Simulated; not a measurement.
# YbSn3 (AuCu3 type): a single-point run

Wanted: a converged single-point run for YbSn3 (AuCu3 type), and a check of what comes out. The structure is shown as the input types it.

Program: an electronic-structure code. Level of theory: DFT r2SCAN, scalar-relativistic, plane waves, PAW. These are calculated values, not measurements.

4 further runs of the same task are left out: 2 for a known fault of the program, 2 that didn't finish. Runs told in other sessions of the task aren't counted.

## Step 1: The system as given

Symmetry: Pm-3m, No. 221, cubic system. Conventional cell: a = 4.683 Å, b = 4.683 Å, c = 4.683 Å, α = 90.00°, β = 90.00°, γ = 90.00°. Around Yb (site symmetry m-3m) lie 12 Sn at 3.31 Å. Sn (site symmetry 4/mmm) has 4 Yb at 3.31 Å and 8 Sn at 3.31 Å in its first shell of neighbours.

As a file:

```cif
data_structure
_symmetry_space_group_name_H-M 'P 1'
_symmetry_Int_Tables_number 1
_cell_length_a 4.6835
_cell_length_b 4.6835
_cell_length_c 4.6835
_cell_angle_alpha 90.000
_cell_angle_beta 90.000
_cell_angle_gamma 90.000
_cell_volume 102.73
loop_
_atom_site_label
_atom_site_type_symbol
_atom_site_fract_x
_atom_site_fract_y
_atom_site_fract_z
_atom_site_occupancy
Yb1 Yb 0.00000 0.00000 0.00000 1
Sn1 Sn 0.00000 0.50000 0.50000 1
Sn2 Sn 0.50000 0.50000 0.00000 1
Sn3 Sn 0.50000 0.00000 0.50000 1
```

## Step 2: Running it

input.yaml

```yaml
crystal:
  lattice:
    - [4.6834880793, 0.0, 0.0]
    - [0.0, 4.6834880793, 0.0]
    - [0.0, 0.0, 4.6834880793]
  atoms:
    - { symbol: Yb, position: [0.0, 0.0, 0.0] }
    - { symbol: Sn, position: [0.0, 0.5, 0.5] }
    - { symbol: Sn, position: [0.5, 0.5, 0.0] }
    - { symbol: Sn, position: [0.5, 0.0, 0.5] }
basis:
  ecutwfc: 500
  ecutrho_ratio: 4
kpoints:
  mp_grid: { grid: [8, 8, 8] }
hamiltonian:
  xc: r2scan
scf:
  occupations: { method: fermi_dirac, width: 2.0 }
  max_iter: 50
output:
  forces: true
  stress: true
```

Run with:

```bash
dft run input.yaml --threads 4 --pin off --max-ram 7168MiB --backend cpu --events-out ev --progress --plain --runs-dir out
```

What happens when this is run?

The run converged and reported no error. That alone doesn't make the input a sound one.

Look at the input: scf.occupations.method is fermi_dirac; scf.occupations.width is 2.0. A smearing this wide moves electrons out of filled levels into empty ones. A Fermi-Dirac width of 2 eV is an electron temperature of 23200 K.

The test: set scf.occupations.method to gaussian and scf.occupations.width to 0.05.

Run times: of two timed runs behind this (inputs of 4 atoms), the shorter took 9.9 s of wall time and the longer 27 s, on 4 threads of Arm Neoverse V1. For example: r2SCAN single point, 9.9 s. The hosts were shared, and the program was a development build.
